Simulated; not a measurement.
# HfC (CsCl type): a single-point run

Wanted: a converged single-point run for HfC (CsCl type), and a check of what comes out. The structure is shown as the input types it.

Program: an electronic-structure code. Level of theory: Kohn-Sham DFT, with the functional, basis and potentials that each input names (as first typed). These are calculated values, not measurements.

### 1 Starting point

Symmetry: Pm-3m, No. 221, cubic system. Conventional cell: a = 2.901 Å, b = 2.901 Å, c = 2.901 Å, α = 90.00°, β = 90.00°, γ = 90.00°. Hf (site symmetry m-3m) is surrounded by 8 C at 2.51 Å. C (site symmetry m-3m) is surrounded by 8 Hf at 2.51 Å.

Structure file:

```cif
data_structure
_symmetry_space_group_name_H-M 'Pm-3m'
_symmetry_Int_Tables_number 221
_cell_length_a 2.9009
_cell_length_b 2.9009
_cell_length_c 2.9009
_cell_angle_alpha 90.000
_cell_angle_beta 90.000
_cell_angle_gamma 90.000
_cell_volume 24.41
loop_
_atom_site_label
_atom_site_type_symbol
_atom_site_symmetry_multiplicity
_atom_site_Wyckoff_symbol
_atom_site_fract_x
_atom_site_fract_y
_atom_site_fract_z
_atom_site_occupancy
Hf1 Hf 1 a 0.00000 0.00000 0.00000 1
C1 C 1 b 0.50000 0.50000 0.50000 1
```

### 2 Running it

Contents of input.yaml:

```yaml
crystal:
  lattice:
    - [2.90088893, 0.0, 0.0]
    - [0.0, 2.90088893, 0.0]
    - [0.0, 0.0, 2.90088893]
  atoms:
    - { symbol: Hf, position: [0.0, 0.0, 0.0] }
    - { symbol: C, position: [0.5, 0.5, 0.5] }
basis:
  ecutwfc: 420
  ecutrho_ratio: 4
kpoints:
  mp_grid: { grid: [12, 12, 12] }
hamiltonian:
  xc: pbe
  hubbard: { sites: [{ species: Hf, l: d, u_eff: 40.0 }] }
scf:
  occupations: { method: gaussian, width: 0.05 }
  max_iter: 75
output:
  forces: true
  stress: true
```

Command:

```
$ dft run input.yaml --threads 2 --pin off --max-ram 2662MiB --backend cpu --events-out ev --progress --plain --runs-dir out
```

Q: Will this input give a usable result? If not, why, and what should change?

This run ends as converged. It gives a pressure of 159 GPa, which is large; a structure far from rest gives such values too, whatever the setting.

In the input, hamiltonian.hubbard.sites is [{species: Hf, l: d, u_eff: 40.0}]. The Hubbard parameter is far from any physical value.

To check: delete hamiltonian.hubbard.sites.

Of two timed runs behind this (inputs of 2 atoms), the shorter took 1.7 s of wall time and the longer 3.1 s, on 2 threads of Arm Neoverse V1. For example: PBE single point, 1.7 s. The hosts were shared, and the program was a development build.
